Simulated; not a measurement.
## Structure relaxation of Cd2Sn

Computed with DFT PBE, scalar-relativistic, plane waves, PAW. Cutoff 420 eV, Γ-centred k mesh, Gaussian smearing, no spin polarisation in the final step.

The start puts Cd2Sn on the sites of a reported Hg2Rh cell (P4/mmm, No. 123), with Sn in place of Rh, Cd in place of Hg, at a guessed volume.

```
Cd Sn
1.0
     4.78470    0.00000    0.00000
     0.00000    4.78470    0.00000
     0.00000    0.00000    3.15195
Cd Sn
2 1
Direct
  0.00000 0.50000 0.50000
  0.50000 0.00000 0.50000
  0.00000 0.00000 0.00000
```

Steps on the 4×4×6 mesh (3 atoms). 6 of 6 steps are shown, and the free energy counts from the last. Trial steps that were taken back and renewals of the plane-wave basis can be among the rows.

```
step  ΔF (meV/atom) V (Å³/atom) P (GPa)
   1          205.4        24.05    13.04
   2           36.9        27.42     4.06
   3            6.3        29.31     1.33
   4            3.3        30.45    -0.08
   5            1.9        30.39     0.07
   6            0.0        30.39     0.15
```

Steps on the 8×8×12 mesh (3 atoms). 11 of 14 steps are shown, and the free energy counts from the last.

```tsv
step	ΔF (meV/atom)	V (Å³/atom)	P (GPa)
1	73.8	30.39	0.51
2	64.8	30.74	-0.13
3	45.5	30.61	-0.65
5	10.1	28.65	-0.23
6	11.0	27.78	0.06
7	8.6	28.17	0.00
8	3.8	28.17	0.35
9	2.2	28.11	0.26
10	1.3	28.24	-0.01
12	0.0	28.12	-0.04
14	0.0	28.07	-0.01
```

A final relaxation ran on a 10×10×10 mesh. The relaxed crystal, P4/mmm (No. 123):

```
Cd Sn
1.0
     4.43919    0.00000    0.00000
     0.00000    4.43919    0.00000
     0.00000    0.00000    4.26724
Cd Sn
2 1
Direct
  0.00000 0.50000 0.50000
  0.50000 0.00000 0.50000
  0.00000 0.00000 0.00000
```

| Property | Result |
| --- | --- |
| Volume per atom | 28.03 Å³ |
| Density | 6.78 g/cm³ |
| Energy over the elements | 0.11 eV/atom |
| Gap on the 10×10×10 mesh | 0 eV (a metal) |

Energies over the elements count from the elements' standard structures at the same level, with no empirical corrections.

The final run used a 10×10×10 mesh on its 3-atom cell and 0.10 eV smearing. For metals, differences of a few meV/atom aren't resolved.

A structure relaxed within its symmetry needn't be a true minimum.

Cost: 6 timed runs behind this (inputs of 2 to 3 atoms) needed 2.8 s to 3.7 min of wall time each (median 16 s), on one thread (processor not recorded). For example: PBE single point, 2.8 s; PBE cell relaxation (3 runs), 20 s to 3.7 min each. The times give a sense of scale, and aren't a controlled comparison. The program was a development build.
